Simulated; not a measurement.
Below is a relaxed structure of In3Te5. The cell was found from a structure generator's guess, not taken from experiment.

Computed with DFT PBE, scalar-relativistic, plane waves, PAW. Cutoff 420 eV, Γ-centred mesh, Gaussian smearing, no spin polarisation.

```xyz
8
Lattice="8.1877 0.0000 0.0000 -4.0938 7.0907 0.0000 0.0000 0.0000 4.5319" Properties=species:S:1:pos:R:3 pbc="T T T"
In    4.9163    0.0000    2.2660
In   -2.4582    4.2577    2.2660
In    1.6357    2.8330    2.2660
Te    1.7169    0.0000    0.0000
Te   -0.8585    1.4869    0.0000
Te    3.2354    5.6038    0.0000
Te    0.0000    4.7271    0.0000
Te    4.0938    2.3636    0.0000
```

Energies over the elements count from the elements' standard structures at the same level, with no fitted energy shifts.

Problem. Find its symmetry and describe it.

Solution. P-62m (No. 189). Conventional cell: a = 8.188 Å, c = 4.532 Å. Around In lie 4 Te at 3.38 Å, 4 Te at 3.63 Å and 2 Te at 3.92 Å; Te on a site of symmetry m2m is surrounded by 2 Te at 2.97 Å, 2 Te at 3.35 Å, 4 In at 3.63 Å and 2 In at 3.92 Å; Te on a site of symmetry -6 is surrounded by 3 Te at 3.35 Å and 6 In at 3.38 Å.

Problem. How far does it lie from the elements in energy?

Solution. −0.04 eV/atom.

Problem. Is it a metal?

Solution. Yes, bands cross the Fermi level on the 6×6×8 mesh.

Problem. From what recipe could a structure generator have reached it?

Solution. One such recipe: species swapped into a database cell of Ce3Pd5 (P-62m, No. 189). Other recipes can lead to the same cell.

The last run used a 6×6×8 mesh (in the run's order of axes) for its 8-atom cell and Gaussian smearing of 0.10 eV. The k mesh leaves some 4 meV/atom of noise in the energy of each metallic cell. These runs have no spin–orbit coupling, which can matter for Te. An odd number of electrons in the primitive cell allows no gap without spin; a larger cell or a magnetic state could open one. The cell is a metal run without spin; a magnetic state may lie lower. The reference form of Te is held partly by dispersion forces, which this level lacks. Symmetry constrained the relaxation, so the result can be a saddle point. Another cell of the same search, in Pm-3m, lies 148 meV/atom lower, so this cell isn't the stable form at this level.

Time and hardware: 3 of the runs behind this (PBE cell relaxation; inputs of 8 atoms) took 1.7 to 10 min of wall time each, on one thread of Arm Neoverse V1. Launch command: `dft run input.yaml --threads 1 --pin off --max-ram 2560MiB --backend cpu --events-out ev --progress --plain --runs-dir out`. The hosts were shared with other jobs. The program was a development build.
